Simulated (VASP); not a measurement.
# NaCl, self-consistent run: which settings are enough?

NaCl, Fm-3m (no. 225), 2 atoms in the cell. TPSS; PAW potentials Cl, Na_pv (PBE set). VASP 6.6.1.

Wanted: levels at the zone centre within 0.01 eV.

What the run is for: levels.

Levels at the zone centre: counted from the valence top at that point.

POSCAR:
```
NaCl
1.0
    0.0000000000      2.7940632177      2.7940632177
    2.7940632177      0.0000000000      2.7940632177
    2.7940632177      2.7940632177      0.0000000000
Cl Na
1 1
Direct
    0.5000000000      0.5000000000      0.5000000000
    0.0000000000      0.0000000000      0.0000000000
```

The series start from Plane-wave cutoff (eV): 340; k-point mesh: 7 × 7 × 7; Precision mode (PREC): Accurate; Kinetic-energy density mixed (LMIXTAU): LMIXTAU=True; Electronic threshold (eV): 1e-6. Each series keeps the choices made before it, and each single choice may use up half of a tolerance.

## Plane-wave cutoff (eV)

| Plane-wave cutoff (eV) | Levels at the zone centre, largest deviation (eV) | SCF iterations |
|---|---|---|
| 210 | 0.016 | 17 |
| 260 | 0.003 | 19 |
| 300 | 0.003 | 19 |
| 340 | 0.004 | 18 |
| 390 | 0.002 | 17 |
| 460 | 0.004 | 17 |
| 550 | 0.002 | 17 |
| 650 (reference) | 0.000 | 17 |

## k-point mesh

| k-point mesh | Levels at the zone centre, largest deviation (eV) | SCF iterations |
|---|---|---|
| 2 × 2 × 2 | 0.012 | 19 |
| 3 × 3 × 3 | 0.002 | 19 |
| 4 × 4 × 4 | 0.000 | 19 |
| 5 × 5 × 5 | 0.000 | 19 |
| 6 × 6 × 6 | 0.000 | 19 |
| 7 × 7 × 7 | 0.000 | 19 |
| 9 × 9 × 9 | 0.000 | 19 |
| 11 × 11 × 11 | 0.000 | 19 |
| 13 × 13 × 13 (reference) | 0.000 | 19 |

## Precision mode (PREC)

| Precision mode (PREC) | Levels at the zone centre, largest deviation (eV) | SCF iterations |
|---|---|---|
| SingleN | 0.221 | 18 |
| Normal | 0.001 | 20 |
| Accurate (reference) | 0.000 | 19 |

## Kinetic-energy density mixed (LMIXTAU)

| Kinetic-energy density mixed (LMIXTAU) | Levels at the zone centre, largest deviation (eV) | SCF iterations | Time (s) |
|---|---|---|---|
| LMIXTAU=True | 0.000 | 20 | 16 |
| LMIXTAU=False | 0.000 | 15 | 12 |

## Electronic threshold (eV)

| Electronic threshold (eV) | Levels at the zone centre, largest deviation (eV) | SCF iterations | Time (s) |
|---|---|---|---|
| 0.001 | 0.010 | 12 | 9.1 |
| 0.0001 | 0.001 | 14 | 11 |
| 1e-5 | 0.000 | 15 | 12 |
| 1e-6 | 0.000 | 20 | 16 |
| 1e-7 (reference) | 0.000 | 22 | 16 |

## Question

The rows run from the loosest to the tightest (no order: kinetic-energy density mixed). For each series: choose the loosest value from which every tighter one stays within half of the tolerance; where there is no order, keep the first row unless others stay within half of the tolerance and take at least 30 % less time, and then take the fastest.

## Answer

- Plane-wave cutoff (eV): 260
- k-point mesh: 3 × 3 × 3
- Precision mode (PREC): Normal
- Kinetic-energy density mixed (LMIXTAU): LMIXTAU=True
- Electronic threshold (eV): 0.0001

## All choices together

| Input | Levels at the zone centre, largest deviation (eV) |
|---|---|
| the program's defaults (naive) | 0.004 |
| chosen settings | 0.007 |
| reference settings throughout | 0.000 |

The tolerance is met.

Values of the reference run: Levels at the zone centre: 0, 0, 5.554 eV from the valence top at Gamma.

## The input

INCAR:
```
METAGGA = TPSS
ISMEAR = 0
SIGMA = 0.03
LWAVE = False
LCHARG = False
ISIF = 2
PREC = Normal
LASPH = True
LREAL = False
ALGO = Normal
EDIFF = 1E-4
NELM = 120
GGA_COMPAT = False
ENCUT = 260
EFERMI = MIDGAP
LMIXTAU = True
```

KPOINTS:
```
Automatic mesh
0
Gamma
  3 3 3
  0 0 0
```

Commands:
```
cat potpaw_PBE.64/Cl/POTCAR potpaw_PBE.64/Na_pv/POTCAR > POTCAR
mpirun -np 1 vasp_std > vasp.out
```

The naive input happens to agree within the tolerance here, in 2.6 s.

The chosen input took VASP 6.6.1 11 s on 1 core (Intel Xeon Platinum 8259CL @ 2.50GHz (Skylake/Cascade Lake)), a shared host.

## An input that fails: too few electronic steps

The electronic loop stops at its limit of 7 steps.

Changes against the starting input:
```
- NELM = 120
+ NELM = 7
```
